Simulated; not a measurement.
# Electric field gradients in CaMgCdAs2

Method: DFT PBE, scalar-relativistic, plane waves, PAW. Settings: 420 eV plane-wave cutoff, Γ-centred 6×6×4 mesh, fixed occupations. No spin polarisation.

Relaxed structure:
```xyz
5
Lattice="4.4090 0.0000 0.0000 -2.2045 3.8183 0.0000 0.0000 0.0000 7.1776" Properties=species:S:1:pos:R:3 pbc="T T T"
Ca    0.0000    0.0000   -0.0068
Mg    2.2045    1.2728    2.6373
Cd    0.0000    2.5456    4.5310
As    0.0000    2.5456    1.7407
As    2.2045    1.2728    5.4531
```

The cell was built by swapping an element in a database structure (itself possibly hypothetical) and relaxing; it need not be the stable form of this composition. Spin–orbit coupling is left out, which matters for gradients at heavy nuclei.

**Question.** Give V_zz (10²¹ V/m²) and the asymmetry η at each distinct site.

**Answer.**
```tsv
atom	V_zz	η
Ca (atom 1)	0.215	0.00
Mg (atom 2)	0.210	0.00
Cd (atom 3)	0.768	0.00
As (atom 4)	7.02	0.00
As (atom 5)	-4.07	0.00
```

Cost: 1 run of about 0.56 core-minutes, on Arm Neoverse V2 (shared hosts).